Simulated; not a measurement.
**Levels of theory for Y₃AlN₄ (ordering on wurtzite)**

All numbers come from an electronic-structure code. Values at 0 K without nuclear motion; no magnetic order is allowed, and the phase may be a hypothetical one.

Structure: an ordered 8-atom cell of Y₃AlN₄ on the wurtzite lattice (Cm) (it has left that coordination), at its r2SCAN minimum. The symmetry is Cm (No. 8, monoclinic); a = 12.102 Å, b = 3.715 Å, c = 6.704 Å, β = 123.3° in the conventional setting, 15.74 Å³ an atom. Al is surrounded by 4 N at 1.89–2.14 Å; Y is surrounded by 5 N at 2.21–2.44 Å; N is surrounded by 1 Al at 1.99 Å and 4 Y at 2.25–2.66 Å; N is surrounded by 1 Al at 1.89 Å and 3 Y at 2.25–2.44 Å; Y is surrounded by 5 N at 2.19–2.66 Å; Y is surrounded by 4 N at 2.19–2.35 Å; N is surrounded by 4 Y at 2.19–2.21 Å; N is surrounded by 2 Al at 2.14 Å and 3 Y at 2.35–2.64 Å.

```cif
data_structure
_symmetry_space_group_name_H-M 'Cm'
_symmetry_Int_Tables_number 8
_cell_length_a 12.1024
_cell_length_b 3.7146
_cell_length_c 6.7045
_cell_angle_alpha 90.000
_cell_angle_beta 123.349
_cell_angle_gamma 90.000
_cell_volume 251.78
loop_
_atom_site_label
_atom_site_type_symbol
_atom_site_symmetry_multiplicity
_atom_site_Wyckoff_symbol
_atom_site_fract_x
_atom_site_fract_y
_atom_site_fract_z
_atom_site_occupancy
Al1 Al 2 a 0.99143 0.00000 0.63784 1
Y1 Y 2 a 0.28732 0.00000 0.63230 1
N1 N 2 a 0.79437 0.00000 0.45085 1
N2 N 2 a 0.04629 0.00000 0.42316 1
Y2 Y 2 a 0.03177 0.50000 0.22008 1
Y3 Y 2 a 0.75701 0.00000 0.07837 1
N3 N 2 a 0.31601 0.00000 0.98688 1
N4 N 2 a 0.02579 0.50000 0.82053 1
```

Gaps on the r2SCAN cell, each the least over its mesh and the special points:
```tsv
level	k mesh	gap (eV)	kind	edges	least direct gap (eV)
PBE	8×8×6	1.81	indirect	L₂ → Γ	1.84
PBE+SOC	8×8×6	1.81	indirect	L₂ → Γ	1.84
r2SCAN	8×8×6	2.21	indirect	L₂ → Γ	2.25
HSE06	4×4×4	2.82	indirect	L₂ → Γ	2.83
PBE0	4×4×4	3.50	direct	Γ	3.50
```
PBE: smearing of 0.02 eV; the others have fixed occupations.
Wave cutoffs: 420 eV, 500 eV (r2SCAN).

The HSE06 gap is indirect, 2.82 eV (L₂ to Γ), below the direct gap of 2.83 eV at Γ. Least and direct gap differ so little that the kind isn't settled. Spin-orbit coupling changes the PBE gap by 0.00 eV, to 1.81 eV.

r2SCAN covers 40 % of the step from PBE to HSE06. Spin-orbit coupling moves the least or the direct gap by up to 0.01 eV, so it can be left out where a tenth of an eV counts. Direct and least gap lie within 0.04 eV at some levels, so the kind of gap isn't settled.

Only the levels marked +SOC include spin-orbit coupling.

The meshes of the hybrids are coarse, so their gaps aren't converged to the digits shown.

Cost: 7 timed runs behind this (inputs of 8 atoms) took 13 to 74 s of wall time each (median 46 s), on 2 threads of AMD EPYC 7R13 (Zen 3), plus one NVIDIA H100 GPU for 3 of the runs. Among them: PBE band structure, 21 s on 2 threads; HSE06 single point, 44 s on one NVIDIA H100 GPU, with 2 threads; r2SCAN single point, 46 s on 2 threads; PBE0 single point, 53 s on one NVIDIA H100 GPU, with 2 threads; PBE relaxation, 73 s on 2 threads; r2SCAN relaxation, 74 s on 2 threads. Launch command of the longest: `dft run input.yaml --threads 2 --pin off --max-ram 20275MiB --backend cpu --events-out ev --progress --plain --runs-dir out`. The times give a sense of scale, and aren't a controlled comparison. The hosts were shared, and the program was a development build.
